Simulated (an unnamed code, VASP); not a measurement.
# Cross-check of Nb between VASP and the unnamed code, part 2 of 3

Wanted: the spread between two codes on one cell, functional and k mesh. The cell is taken from a series of runs on this material, whose earlier steps may have relaxed, scaled, displaced or heated it; both programs get it as it stands.

VASP 6.6.1 and the unnamed code.

So far: The structure; VASP: zone-centre phonons, PBEsol.

It derives from a form of Nb that is not the one taken at ambient conditions.

### 2. VASP: zone-centre phonons, PBEsol (continued)

Level of this step: PBEsol; plane waves and PAW (Nb_sv) (VASP).

OUTCAR, selected parts (step 2):

```text
ion  position               nearest neighbor table
   1  0.000  0.000  0.182-   2 2.71   2 2.71   2 2.71   2 2.71
   2  0.500  0.500  0.220-   1 2.71   1 2.71   1 2.71   1 2.71   3 2.85   3 2.85   3 2.85   3 2.85

  LATTYP: Found a simple tetragonal cell.
 ALAT       =     3.2651692228
 C/A-ratio  =    11.3317167581

 Subroutine GETGRP returns: Found 16 space group operations
 (whereof  8 operations were pure point group operations)

The static configuration has the point symmetry C_4v.
 The point group associated with its full space group is D_4h.

 Found     28 irreducible k-points:

   k-points           NKPTS =     28   k-points in BZ     NKDIM =     28   number of bands    NBANDS=     40

   dimension x,y,z NGX =    24 NGY =   24 NGZ =  270
   dimension x,y,z NGXF=    48 NGYF=   48 NGZF=  540

   ENCUT  =  500.0 eV  36.75 Ry    6.06 a.u.   5.95  5.95 67.46*2*pi/ulx,y,z

   NELECT =      65.0000    total number of electrons

 k-points in reciprocal lattice and weights: Automatic mesh
   0.00000000  0.00000000  0.00000000       0.007
   0.08333333  0.00000000  0.00000000       0.028
   0.16666667  0.00000000  0.00000000       0.028
   0.25000000  0.00000000  0.00000000       0.028
   0.33333333  0.00000000  0.00000000       0.028
   0.41666667  0.00000000  0.00000000       0.028
   0.50000000  0.00000000  0.00000000       0.014
   0.08333333  0.08333333  0.00000000       0.028
   0.16666667  0.08333333  0.00000000       0.056
[...]
0.50000000  0.41666667  0.00000000       0.028
   0.50000000  0.50000000  0.00000000       0.007

 average (electrostatic) potential at core
       1 -88.4578       2 -87.7329       3 -88.0129       4 -87.7329       5 -88.4578

  Total       -0.2125036     -0.2125036     -0.1765901      0.0000000      0.0000000      0.0000000
  in kB       -0.8631060     -0.8631060     -0.7172392      0.0000000      0.0000000      0.0000000
  external PRESSURE =      -0.8144838 kB  Pullay stress =       0.0000000 kB

  energy-cutoff  :      500.00
  volume of cell :      394.47
      direct lattice vectors                 reciprocal lattice vectors
     3.265169223  0.000000000  0.000000000     0.306262840  0.000000000  0.000000000
     0.000000000  3.265169223  0.000000000     0.000000000  0.306262840  0.000000000
     0.000000000  0.000000000 36.999972800     0.000000000  0.000000000  0.027027047

 POSITION                                       TOTAL-FORCE (eV/Angst)
 -----------------------------------------------------------------------------------
      0.00000      0.00000      6.72172         0.000000      0.000000      0.008019
      1.63258      1.63258      8.13250         0.000000      0.000000      0.005450
      0.00000      0.00000      9.80000        -0.000000      0.000000      0.000000
      1.63258      1.63258     11.46750        -0.000000     -0.000000     -0.005450
      0.00000      0.00000     12.87828        -0.000000      0.000000     -0.008019
 -----------------------------------------------------------------------------------
    total drift:                                0.000000      0.000000     -0.000003

 Eigenvectors and eigenvalues of the dynamical matrix
 ----------------------------------------------------

   1 f  =    7.374988 THz    46.338415 2PiTHz  246.003111 cm-1    30.500485 meV
             X         Y         Z           dx          dy          dz
      0.000000  0.000000  6.721724    -0.060955    0.198849   -0.000000
      1.632585  1.632585  8.132504     0.151312   -0.493612    0.000000
      0.000000  0.000000  9.800000    -0.180759    0.589675   -0.000000
      1.632585  1.632585 11.467496     0.151312   -0.493612   -0.000000
      0.000000  0.000000 12.878276    -0.060955    0.198849    0.000000

   2 f  =    7.374988 THz    46.338415 2PiTHz  246.003111 cm-1    30.500485 meV
             X         Y         Z           dx          dy          dz
      0.000000  0.000000  6.721724    -0.198849   -0.060955    0.000000
      1.632585  1.632585  8.132504     0.493612    0.151312   -0.000000
      0.000000  0.000000  9.800000    -0.589675   -0.180759    0.000000
      1.632585  1.632585 11.467496     0.493612    0.151312    0.000000
      0.000000  0.000000 12.878276    -0.198849   -0.060955   -0.000000

   3 f  =    7.141967 THz    44.874302 2PiTHz  238.230376 cm-1    29.536789 meV
             X         Y         Z           dx          dy          dz
      0.000000  0.000000  6.721724    -0.000000   -0.000000   -0.375465
      1.632585  1.632585  8.132504     0.000000    0.000000    0.599188
      0.000000  0.000000  9.800000    -0.000000   -0.000000   -0.000000
      1.632585  1.632585 11.467496     0.000000    0.000000   -0.599188
      0.000000  0.000000 12.878276     0.000000   -0.000000    0.375465

   4 f  =    6.761127 THz    42.481411 2PiTHz  225.526907 cm-1    27.961760 meV
             X         Y         Z           dx          dy          dz
      0.000000  0.000000  6.721724    -0.000000   -0.000000   -0.267336
      1.632585  1.632585  8.132504     0.000000    0.000000    0.534329
      0.000000  0.000000  9.800000    -0.000000   -0.000000   -0.534834
      1.632585  1.632585 11.467496     0.000000    0.000000    0.534329
      0.000000  0.000000 12.878276     0.000000   -0.000000   -0.267336

   5 f  =    6.033979 THz    37.912609 2PiTHz  201.271881 cm-1    24.954522 meV
             X         Y         Z           dx          dy          dz
      0.000000  0.000000  6.721724    -0.000000    0.000000    0.478050
      1.632585  1.632585  8.132504     0.000000   -0.000000   -0.119723
      0.000000  0.000000  9.800000    -0.000000    0.000000   -0.717125
      1.632585  1.632585 11.467496    -0.000000    0.000000   -0.119723
      0.000000  0.000000 12.878276     0.000000   -0.000000    0.478050

   6 f  =    5.403080 THz    33.948552 2PiTHz  180.227344 cm-1    22.345333 meV
             X         Y         Z           dx          dy          dz
      0.000000  0.000000  6.721724     0.063584   -0.326035   -0.000000
      1.632585  1.632585  8.132504    -0.119486    0.612684   -0.000000
      0.000000  0.000000  9.800000     0.000000   -0.000000   -0.000000
      1.632585  1.632585 11.467496     0.119486   -0.612684   -0.000000
      0.000000  0.000000 12.878276    -0.063584    0.326035    0.000000

   7 f  =    5.403080 THz    33.948552 2PiTHz  180.227344 cm-1    22.345333 meV
             X         Y         Z           dx          dy          dz
      0.000000  0.000000  6.721724    -0.326035   -0.063584   -0.000000
      1.632585  1.632585  8.132504     0.612684    0.119486   -0.000000
      0.000000  0.000000  9.800000    -0.000000   -0.000000    0.000000
      1.632585  1.632585 11.467496    -0.612684   -0.119486   -0.000000
      0.000000  0.000000 12.878276     0.326035    0.063584    0.000000

   8 f  =    3.465324 THz    21.773273 2PiTHz  115.590769 cm-1    14.331422 meV
             X         Y         Z           dx          dy          dz
      0.000000  0.000000  6.721724     0.000000    0.000000   -0.599188
      1.632585  1.632585  8.132504    -0.000000   -0.000000   -0.375465
      0.000000  0.000000  9.800000    -0.000000   -0.000000    0.000000
      1.632585  1.632585 11.467496     0.000000    0.000000    0.375465
      0.000000  0.000000 12.878276     0.000000    0.000000    0.599188

   9 f  =    2.693139 THz    16.921491 2PiTHz   89.833443 cm-1    11.137922 meV
             X         Y         Z           dx          dy          dz
      0.000000  0.000000  6.721724    -0.483415    0.150955    0.000000
      1.632585  1.632585  8.132504     0.174763   -0.054573    0.000000
      0.000000  0.000000  9.800000     0.618618   -0.193174   -0.000000
      1.632585  1.632585 11.467496     0.174763   -0.054573   -0.000000
      0.000000  0.000000 12.878276    -0.483415    0.150955   -0.000000

  10 f  =    2.693139 THz    16.921491 2PiTHz   89.833443 cm-1    11.137922 meV
             X         Y         Z           dx          dy          dz
      0.000000  0.000000  6.721724     0.150955    0.483415    0.000000
      1.632585  1.632585  8.132504    -0.054573   -0.174763    0.000000
      0.000000  0.000000  9.800000    -0.193174   -0.618618   -0.000000
      1.632585  1.632585 11.467496    -0.054573   -0.174763   -0.000000
      0.000000  0.000000 12.878276     0.150955    0.483415   -0.000000

  11 f  =    1.217635 THz     7.650623 2PiTHz   40.615915 cm-1     5.035729 meV
             X         Y         Z           dx          dy          dz
      0.000000  0.000000  6.721724    -0.019510   -0.623921   -0.000000
      1.632585  1.632585  8.132504    -0.010382   -0.332015   -0.000000
      0.000000  0.000000  9.800000    -0.000000   -0.000000   -0.000000
      1.632585  1.632585 11.467496     0.010382    0.332015   -0.000000
      0.000000  0.000000 12.878276     0.019510    0.623921   -0.000000

  12 f  =    1.217635 THz     7.650623 2PiTHz   40.615915 cm-1     5.035729 meV
             X         Y         Z           dx          dy          dz
      0.000000  0.000000  6.721724    -0.623921    0.019510   -0.000000
      1.632585  1.632585  8.132504    -0.332015    0.010382   -0.000000
      0.000000  0.000000  9.800000    -0.000000    0.000000    0.000000
      1.632585  1.632585 11.467496     0.332015   -0.010382   -0.000000
      0.000000  0.000000 12.878276     0.623921   -0.019510   -0.000000

  13 f/i=    0.001738 THz     0.010918 2PiTHz    0.057962 cm-1     0.007186 meV
             X         Y         Z           dx          dy          dz
      0.000000  0.000000  6.721724    -0.058532   -0.443667    0.000000
      1.632585  1.632585  8.132504    -0.058483   -0.443296    0.000000
      0.000000  0.000000  9.800000    -0.058435   -0.442933    0.000000
      1.632585  1.632585 11.467496    -0.058483   -0.443296    0.000000
      0.000000  0.000000 12.878276    -0.058532   -0.443667    0.000000

  14 f/i=    0.001738 THz     0.010918 2PiTHz    0.057962 cm-1     0.007186 meV
             X         Y         Z           dx          dy          dz
      0.000000  0.000000  6.721724    -0.443667    0.058532   -0.000000
      1.632585  1.632585  8.132504    -0.443296    0.058483   -0.000000
      0.000000  0.000000  9.800000    -0.442933    0.058435   -0.000000
      1.632585  1.632585 11.467496    -0.443296    0.058483   -0.000000
      0.000000  0.000000 12.878276    -0.443667    0.058532   -0.000000

  15 f/i=    0.002859 THz     0.017961 2PiTHz    0.095352 cm-1     0.011822 meV
             X         Y         Z           dx          dy          dz
      0.000000  0.000000  6.721724    -0.000000   -0.000000   -0.447213
      1.632585  1.632585  8.132504    -0.000000   -0.000000   -0.447391
      0.000000  0.000000  9.800000    -0.000000   -0.000000   -0.446860
      1.632585  1.632585 11.467496    -0.000000   -0.000000   -0.447391
      0.000000  0.000000 12.878276    -0.000000   -0.000000   -0.447213

 ELASTIC MODULI CONTR FROM IONIC RELAXATION (kBar)
 Direction    XX          YY          ZZ          XY          YZ          ZX
 --------------------------------------------------------------------------------
 XX        -173.9721   -173.9721   -263.7555      0.0000      0.0000      0.0000
 YY        -173.9721   -173.9721   -263.7555      0.0000      0.0000      0.0000
 ZZ        -263.7555   -263.7555   -459.9333      0.0000      0.0000      0.0000
 XY           0.0000      0.0000      0.0000      0.0000      0.0000      0.0000
 YZ           0.0000      0.0000      0.0000      0.0000    -78.5900     -0.0000
 ZX           0.0000      0.0000      0.0000      0.0000     -0.0000    -42.7230
 --------------------------------------------------------------------------------
```

(Continued in part 3 of 3.)

[Lines on the potential files, build, host, timing and source positions are cut from VASP's logs without a mark.]

[Logs are printed without paths, hosts, clocks, repeated set-up lines and the standing remarks that a program may print on its own settings, such as how far it seeks lower states.]

[Hosts, paths, dates, database ids (printed as entryN), source tags and the programs' standing remarks are cut or masked in the printed files.]

[VASP runs that did not converge can be left out without a line of their own.]
